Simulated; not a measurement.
SnO (GeS-type puckered monolayer) (no longer in that coordination), relaxed with r2SCAN in a PAW code. In-plane lattice: a = 3.787 Å, b = 3.759 Å, γ = 90.0°; thickness between the outer nuclei 2.34 Å. Sn has 4 O at 2.22 Å; O has 4 Sn at 2.22 Å.

The axes x, y and z are those of this cell:
```
CELL_PARAMETERS angstrom
3.78653 0.00000 0.00000
0.00000 3.75931 0.00000
0.00000 0.00000 27.70452
ATOMIC_POSITIONS crystal
Sn 0.30000 0.00000 0.38518
O 0.30000 0.50000 0.34265
Sn 0.80000 0.50000 0.30063
O 0.80000 0.00000 0.34316
```
Two periodic directions, a and b.

Unstrained: The PBE gap is indirect, 3.076 eV (k = (1/6, 0.219, 0) to k = (0.380, 0.385, 0)), below the direct gap of 3.314 eV at Γ. The r2SCAN gap is indirect, 3.439 eV (k = (1/6, 0.219, 0) to Γ–S (0.75 of the way from Γ)), below the direct gap of 3.714 eV at k = (1/4, 3/8, 0). Meshes: PBE 8×8×1, r2SCAN 8×8×1. Strains are changes of length per length, and xy shears are angles. After each strain the atoms were relaxed again with r2SCAN within the symmetry that the strain leaves, so tilts or polar shifts that break it weren't tested; points keep the names that they have in the unstrained zone. Note: simulated data, non-magnetic, for a generated structure that need not be the stable one.

Problem. Estimate what in-plane biaxial +2.5 % does to the gap.

Solution. PBE: the gap goes from 3.076 to 2.847 eV (-0.229 eV); the edges go from (1/6, 0.219, 0) → (0.380, 0.385, 0) to (-0.073, 0.198, 0) → Γ.

Problem. Estimate what uniaxial -1.0 % along y, other directions held does to the gap.

Solution. PBE: the gap goes from 3.076 to 3.077 eV (+0.001 eV); the edges go from (1/6, 0.219, 0) → (0.380, 0.385, 0) to (0.135, 0.255, 0) → (0.380, 0.391, 0).

Problem. Apply xy shear, engineering strain (angle) +0.5 %. How far does the gap move, against the unstrained cell?

Solution. PBE: the gap goes from 3.076 to 3.063 eV (-0.013 eV); the edges go from (1/6, 0.219, 0) → (0.380, 0.385, 0) to (0.177, -0.219, 0) → Γ–S (0.76).

Problem. Apply in-plane biaxial -5.0 %. How far does the gap move, against the unstrained cell?

Solution. PBE: the gap goes from 3.076 to 3.023 eV (-0.053 eV); the edges go from (1/6, 0.219, 0) → (0.380, 0.385, 0) to (0.271, 0.292, 0) → Y.

Spin-orbit coupling is left out, which matters wherever the heavy atoms make up the band edges.

Where an edge lies off the special points, it is a point of the mesh or the k point where a search put PBE's edge or least direct gap, reused for the other functionals, whose own edges may lie a little apart.

Coordinates of k points refer to the reciprocal vectors of the primitive cell of the runs.

For some runs the program warns that the potential is rough where the density is thin, which bears on empty states near the vacuum.

Wall-clock times with 4 atoms in the input: PBE single point (5 runs), 6.9 to 8.2 s each; r2SCAN single point, 18 s. They ran on 4 threads of Arm Neoverse V2. Launch command: `dft run input.yaml --threads 4 --pin off --max-ram 5529MiB --backend cpu --events-out ev --progress --plain --runs-dir out`. Each time covers all that its run computed. The hosts were shared, so the times are rough. The program was a development build.
